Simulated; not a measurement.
SrHf2O5: start and end of a relaxation

The guess for SrHf2O5 was proposed by analogy with related compounds (Cmcm, No. 63). Its size is a guess.

start:

Space group Cmcm (No. 63). a = 4.000 Å, b = 10.400 Å, c = 10.550 Å, α = 90.00°, β = 90.00°, γ = 90.00°
| atom | site | symmetry | x | y | z |
| --- | --- | --- | --- | --- | --- |
| Sr | 4c | m2m | 0.5000 | 0.3100 | 0.7500 |
| Hf | 8f | m.. | 0.0000 | 0.1350 | 0.5650 |
| O | 8f | m.. | 0.5000 | 0.4520 | 0.6150 |
| O | 8f | m.. | 0.5000 | 0.1880 | 0.9300 |
| O | 4c | m2m | 0.5000 | 0.2650 | 0.2500 |

Level of theory: DFT PBE, scalar-relativistic, plane waves, PAW. Cutoff 420 eV, Gaussian smearing, Γ-centred meshes. Cell and atoms relax first on a coarse mesh, the cell is then made exact in the group found at 0.06 to 0.08 Å, and last on a converged mesh; the steps can't lower the symmetry of their start. No spin polarisation.

end:

Space group Cmcm (No. 63). a = 3.970 Å, b = 11.078 Å, c = 11.361 Å, α = 90.00°, β = 90.00°, γ = 90.00°
```json
{"atom": "Sr", "site": "4c", "symmetry": "m2m", "x": "0.5000", "y": "0.3087", "z": "0.7500"}
{"atom": "Hf", "site": "8f", "symmetry": "m..", "x": "0.0000", "y": "0.1299", "z": "0.5639"}
{"atom": "O", "site": "8f", "symmetry": "m..", "x": "0.5000", "y": "0.4549", "z": "0.6007"}
{"atom": "O", "site": "8f", "symmetry": "m..", "x": "0.5000", "y": "0.1904", "z": "0.9460"}
{"atom": "O", "site": "4c", "symmetry": "m2m", "x": "0.5000", "y": "0.3187", "z": "0.2500"}
```

The symmetry stays Cmcm (No. 63). The volume per atom grows by 13.8 %, from 13.7 to 15.6 Å³. The shortest distance goes from 1.97 Å (Hf–O) to 1.98 Å (Hf–O).

For SrHf2O5, the volume per atom is 15.61 Å³, the density is 6.97 g/cm³ and the energy over the elements is −3.293 eV/atom. The gap on the 6×6×2 mesh of the 16-atom cell is 4.52 eV.

Formation energies are uncorrected and refer to the elements' standard structures at the same level (O₂ as a molecule). It lies below the elements, which doesn't yet make it stable against other compounds or structures.

The last run used Gaussian smearing of 0.02 eV. Spin–orbit coupling, which can matter for Hf, is left out. Kohn–Sham gaps at this level usually fall short of measured ones. A later test with randomly moved atoms came back to the same energy, though modes that don't fit the test's cell weren't probed.

Of two of the runs behind this (PBE cell relaxation; inputs of 16 atoms), the shorter needed 31 s of wall time and the longer 1.8 min, on one thread of AMD EPYC 9R45 (Zen 5). Launch command: `dft run input.yaml --threads 1 --pin off --max-ram 2560MiB --backend cpu --events-out ev --progress --plain --runs-dir out`. The hosts were shared with other jobs. The program was a development build.
